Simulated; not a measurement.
An input:

```yaml
crystal:
  lattice:
    - [-1.4480855528, 1.7589747815, 1.2904731094]
    - [1.7589747815, -1.4480855528, 1.2904731094]
    - [2.9882398252, 2.9882398252, -0.7210789177]
  atoms:
    - { symbol: Cu, position: [0.0416600345, 0.9583399655, 0.0] }
    - { symbol: Cu, position: [0.7083399655, 0.2916600345, 0.5] }
hamiltonian:
  xc: blyp
  pseudopotentials:
    kind: paw
    paw:
      Cu: "pseudopotentials/Cu.paw"
basis:
  ecutwfc: 420
  fft_grid_basis: typed
kpoints:
  mp_grid: { grid: [23, 23, 12], shift: [0, 0, 0] }
magnetization:
  spin_polarized: false
scf:
  occupations: { method: fermi_dirac, width: 0.1 }
```

and its output:

```
Engine: dft, aarch64-unknown-linux-gnu
Pseudopotentials: kind: paw
Pseudopotential: Cu, paw, valence charge 19, recommended cutoff 420 eV (normal) 
Functional definition: BLYP
  parameter beta = 0.0042
  parameter a = 0.04918
  parameter b = 0.132
  parameter c = 0.2533
  parameter d = 0.349
  exchange = b88_x(beta = beta)
  correlation = lyp_c(a = a, b = b, c = c, d = d)
Crystal: 2 atoms, lattice volume = 25.453 Å³
Basis set: ecut = 420 eV, 525 PW (Γ), exchange–correlation on 36×36×60 points (8 copies of the dense FFT grid, shifted against one another)
Bands: 23, of which v1, the nominal top of the filled ones, is band 19 counted from 1 (18 counted from 0)
Symmetry: 4 space group operations
Space group: C2/c (ITA 15), of the structure as read, at distance tolerance 2.9e-5 Å
k-points: 1668 of 6348
Non-local potential: Cu, projectors of the file, l = 0: 3, l = 1: 2, l = 2: 3, l = 3: 1
PAW form: soft (Blöchl's): semilocal exchange-correlation on the pseudo side does not see the compensation charge
PAW frozen core: Cu, regenerated for the run's functional, and the local potential with it (the file was generated under x = pbe(κ = 0.804, μ = 0.2195149727645171), c = pbe(β = 0.06672455060314922))
PAW one-centre angular grid: Cu, 590 points (default); XC on 64 Gauss nodes
Initial density: superposition of atomic densities (neutral atoms: chi_scale 0, normalization atom), corrected by the library's trained network
Initial wavefunctions: pseudopotential atomic-orbital guess
Functional: x = b88, c = lyp
SCF iter   1: F=—  HF=-13268.368425 eV  |F-HF|=—  |Δ(HF+E_count)|=         —  Δρ=1.82e-2  dr2=6.13e-2  ethr=1.77e-3  ⟨swp⟩=4.8  Hψ=140901  notcnv=0
SCF iter   2: F=—  HF=-13268.362064 eV  |F-HF|=—  |Δ(HF+E_count)|=   6.36e-3  Δρ=9.27e-3  dr2=1.85e-2  ethr=1.61e-4  ⟨swp⟩=1.2  Hψ=52129  notcnv=0
SCF iter   3: F=—  HF=-13268.359621 eV  |F-HF|=—  |Δ(HF+E_count)|=   2.44e-3  Δρ=3.31e-3  dr2=1.88e-3  ethr=4.87e-5  ⟨swp⟩=1.0  Hψ=38341  notcnv=0
SCF iter   4: F=—  HF=-13268.359211 eV  |F-HF|=—  |Δ(HF+E_count)|=   4.10e-4  Δρ=3.33e-4  dr2=9.16e-6  ethr=4.96e-6  ⟨swp⟩=2.0  Hψ=54625  notcnv=0
SCF iter   5: F=—  HF=-13268.359251 eV  |F-HF|=—  |Δ(HF+E_count)|=   4.00e-5  Δρ=7.26e-5  dr2=1.01e-6  ethr=2.41e-8  ⟨swp⟩=2.0  Hψ=70519  notcnv=0
SCF iter   6: F=-13268.359251 eV  HF=-13268.359251 eV  |F-HF|=2.27e-10  |Δ(HF+E_count)|=   1.35e-7  Δρ=7.97e-6  dr2=1.14e-8  ethr=2.63e-10  ⟨swp⟩=1.5  Hψ=106305  notcnv=0
SCF 1 converged in 6 iterations: F = -13268.359251 eV  dr2 = 1.14e-8
SCF converged after 6 iterations
Free energy (F): -13268.359251 eV
Harris-Foulkes:  -13268.359251 eV  (|F-HF|=2.27e-10)
Internal energy: -13268.337337 eV  (E = F + TS)
E sigma→0 (E₀):  -13268.348294 eV
Entropy (-TS):   -0.021914 eV (-10.957 meV/atom)
Fermi energy:    15.697216 eV
--- Per-component energies (eV) ---
  E_band       = -752.814883
  E_kinetic    = 600.133367
  E_local      = -8374.149808  (includes V_loc(G=0)·N_el)
  E_nonlocal   = 772.145166
  E_hartree    = 3691.134434
  E_xc         = -175.689053
  E_vxc        = -225.971049  (∫ρ·V_xc dr)
  E_paw        = -3351.436238  (= ΣΔE_a)
  E_vpaw       = -907.229255  (= ΣTr[D̂ρ^β])
  E_aug_tail   = 0.000423  (compensation charges beyond the density's cutoff)
  E_ewald      = -6430.476568
  E_core_change = 0.000939  (= ΣΔE_core)
  E_smearing   = -0.021914  (= −TS)
  E_closure    = -0.000000  (closes the sum)
  Σ components = -13268.359251   (vs F -13268.359251, Δ=0.00e0)
```

Time and hardware: the run behind this (2 atoms in its input) took 20 s of wall time on 2 threads of Arm Neoverse V1. The host was shared, so the time is rough. The program was a development build.
